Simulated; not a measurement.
Relaxing strontium (diamond)

Level of theory: DFT, PBEsol, plane waves (420 eV) with PAW, scalar-relativistic. The PAW files were generated under PBE, with cores re-solved for the functional.

k-point mesh 7×7×7, Fermi-Dirac smearing 0.1 eV, no spin polarisation. Cell and atoms relax.

Starting structure:

```yaml
crystal:
  lattice:
    - [0.0, 4.2364013364, 4.2364013364]
    - [4.2364013364, 0.0, 4.2364013364]
    - [4.2364013364, 4.2364013364, 0.0]
  atoms:
    - { symbol: Sr, position: [0.125, 0.125, 0.125] }
    - { symbol: Sr, position: [0.875, 0.875, 0.875] }
hamiltonian:
  xc: pbesol
  pseudopotentials:
    kind: paw
    paw:
      Sr: "pseudopotentials/Sr.paw"
basis:
  ecutwfc: 420
  fft_grid_basis: typed
kpoints:
  mp_grid: { grid: [7, 7, 7], shift: [0, 0, 0] }
magnetization:
  spin_polarized: false
scf:
  occupations: { method: fermi_dirac, width: 0.1 }
relax:
  max_steps: 60
  f_tol: 0.01
  cell: {}
```

Task: The pressure at the start is 1.1 GPa. By how much does the volume change?

Result: From 76.03 to 102.65 Å³ per atom, 35.0 %. The final cell has a = 9.364 Å.

Task: How much energy does the relaxation gain?

Result: 81.4 meV per atom.

Time and hardware: the PBEsol relaxation behind this (2 atoms in its input) took 6.5 s of wall time on 2 threads of Arm Neoverse V1. The host was shared with other jobs. The program was a development build.
